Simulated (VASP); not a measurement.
# Ti2C: relaxation of cell and atoms with PBE

The system is Ti2C.

```xyz
3
Lattice="2.9362 0.0000 0.0000 -1.4681 2.5429 0.0000 0.0000 0.0000 4.9308" Properties=species:S:1:pos:R:3 pbc="T T T"
Ti    0.0000    1.6952    1.2327
Ti    1.4681    0.8476    3.6981
C     0.0000    0.0000    0.0000
```

The cell was built by a generator and needn't be a form met in nature.

| Quantity | Value |
| --- | --- |
| Program | VASP 6.6.1 |
| Task | relaxation of cell and atoms |
| Functional | PBE |
| Potentials or basis | VASP PAW PBE potentials, release 64 (Ti_sv, C) |
| Cutoff | 520 eV |
| k mesh | 8 × 8 × 4 |
| Occupations | gaussian, width 0.15 eV |
| Spin | no spin polarisation |
| Further INCAR settings | PREC = Normal; ALGO = Fast; EDIFF = 0.0001; IBRION = 2; EDIFFG = -0.08; NSW = 24; ISIF = 3 |

```yaml
Relaxed_volume: 13.35 Å³/atom
Relaxed_cell: a = 3.068 Å, b = 3.068 Å, c = 4.912 Å, α = 90.00°, β = 90.00°, γ = 120.00°
Space_group_after_relaxing_to_0.05_Å: P-3m1 (No. 164)
Energy_gained_by_relaxing: 68.0 meV/atom
Ionic_steps: 10
Pressure_after_relaxing: -0.6 GPa
Largest_force_after_relaxing: 0.034 eV/Å
Band_gap_on_the_k_mesh: none (metal or under the smearing width)
```

Forces on the atoms (eV/Å):
```
Ti   0.000  0.000 -0.034
Ti   0.000  0.000  0.034
C    0.000  0.000  0.000
```

Stress tensor (GPa, compression positive):
```
-0.91  0.00  0.00
 0.00 -0.91  0.00
 0.00  0.00  0.04
```

Step by step:
| step | energy change (eV) | largest force (eV/Å) | pressure (GPa) | volume (Å³) |
| --- | --- | --- | --- | --- |
| 1 | 0.0000 | 0.6375 | 11.29 | 36.82 |
| 2 | -0.1163 | 0.9637 | -8.44 | 41.57 |
| 3 | -0.1592 | 0.8426 | -2.88 | 39.84 |
| 4 | -0.1944 | 0.0502 | 1.76 | 39.50 |
| 5 | -0.1971 | 0.1417 | 0.91 | 39.57 |
| 6 | -0.2025 | 0.0582 | 1.74 | 39.92 |
| 7 | -0.1949 | 0.1864 | -0.02 | 40.96 |
| 8 | -0.2029 | 0.0569 | -1.16 | 40.46 |
| 9 | -0.2040 | 0.0043 | -1.43 | 40.19 |
| 10 | -0.2039 | 0.0338 | -0.59 | 40.05 |

Final structure:
```
CELL_PARAMETERS angstrom
3.06835 0.00000 0.00000
-1.53418 2.65727 0.00000
0.00000 0.00000 4.91226
ATOMIC_POSITIONS crystal
Ti 0.33333 0.66667 0.23585
Ti 0.66667 0.33333 0.76415
C 0.00000 0.00000 0.00000
```

Levels at points of the mesh, in eV from the Fermi level:
```tsv
k point	band 10	band 11	band 12	band 13	band 14	band 15	band 16	band 17	band 18
(0.00, 0.00, 0.00)	-4.66	-2.19	-2.19	-2.06	0.90	1.11	1.11	1.49	1.49
(0.50, 0.00, 0.00)	-4.76	-2.71	-2.43	-1.57	-0.72	0.28	2.78	3.00	3.36
(0.00, 0.00, 0.50)	-5.49	-2.30	-2.30	-0.93	0.17	0.74	0.74	2.21	2.21
(0.50, 0.00, 0.50)	-4.72	-2.88	-2.25	-0.95	-0.43	0.07	1.91	2.60	2.95
```

Wall time 35 s on 2 MPI ranks on AMD EPYC 9R45 96-Core Processor (Zen 5), on a shared host, peak memory 0.12 GiB a rank.

Caveat: the relaxation stopped at a loose force limit of 0.08 eV/Å, so its end isn't a converged minimum.
